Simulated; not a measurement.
Level of theory: DFT PBE, scalar-relativistic, plane waves, PAW. Settings: cutoff 420 eV, Γ-centred meshes spaced at most about 0.3 Å⁻¹, and about 0.25 Å⁻¹ or finer for metals (2π included), Gaussian smearing. No spin polarisation.

All energies are static (0 K, no zero-point motion).

Question: Order these relaxed structures of ReS3 by energy, lowest first, with the energy over the lowest of them.
A.

```cif
data_structure
_symmetry_space_group_name_H-M 'P6_3/mmc'
_symmetry_Int_Tables_number 194
_cell_length_a 9.8477
_cell_length_b 9.8477
_cell_length_c 2.8600
_cell_angle_alpha 90.000
_cell_angle_beta 90.000
_cell_angle_gamma 120.000
_cell_volume 240.20
loop_
_atom_site_label
_atom_site_type_symbol
_atom_site_symmetry_multiplicity
_atom_site_Wyckoff_symbol
_atom_site_fract_x
_atom_site_fract_y
_atom_site_fract_z
_atom_site_occupancy
Re1 Re 2 d 0.33333 0.66667 0.75000 1
S1 S 6 h 0.22426 0.44852 0.25000 1
```

B.

```cif
data_structure
_symmetry_space_group_name_H-M 'Im-3m'
_symmetry_Int_Tables_number 229
_cell_length_a 4.9226
_cell_length_b 4.9226
_cell_length_c 4.9226
_cell_angle_alpha 90.000
_cell_angle_beta 90.000
_cell_angle_gamma 90.000
_cell_volume 119.28
loop_
_atom_site_label
_atom_site_type_symbol
_atom_site_symmetry_multiplicity
_atom_site_Wyckoff_symbol
_atom_site_fract_x
_atom_site_fract_y
_atom_site_fract_z
_atom_site_occupancy
Re1 Re 2 a 0.00000 0.00000 0.00000 1
S1 S 6 b 0.50000 0.00000 0.00000 1
```

C.

```cif
data_structure
_symmetry_space_group_name_H-M 'I4/mmm'
_symmetry_Int_Tables_number 139
_cell_length_a 4.1249
_cell_length_b 4.1249
_cell_length_c 6.6248
_cell_angle_alpha 90.000
_cell_angle_beta 90.000
_cell_angle_gamma 90.000
_cell_volume 112.72
loop_
_atom_site_label
_atom_site_type_symbol
_atom_site_symmetry_multiplicity
_atom_site_Wyckoff_symbol
_atom_site_fract_x
_atom_site_fract_y
_atom_site_fract_z
_atom_site_occupancy
Re1 Re 2 a 0.00000 0.00000 0.00000 1
S1 S 4 d 0.00000 0.50000 0.25000 1
S2 S 2 b 0.50000 0.50000 0.00000 1
```

Answer: A (0 meV/atom), B (700 meV/atom), C (896 meV/atom). Forms: A P6_3/mmc; B Im-3m; C I4/mmm. Counting S atoms around Re (those within 1.25 times the shortest such distance or 1.15 times the sum of covalent radii; a plus sign parts nearer from farther groups): A has Re 6; B has Re 6; C has Re 8+4. All come from invented guesses.

Weakly bound directions are ill-defined at this level, which has no dispersion term (P6_3/mmc), and this can change margins and order among such cells. Spin–orbit coupling, which can matter for Re, is left out. In Im-3m, I4/mmm an odd number of electrons in the primitive cell allows no gap without spin; a larger cell or a magnetic state could open one. Cells relaxed within their symmetry can be saddle points. Some types were kept out of the candidates beforehand, so the set may lack a known form.
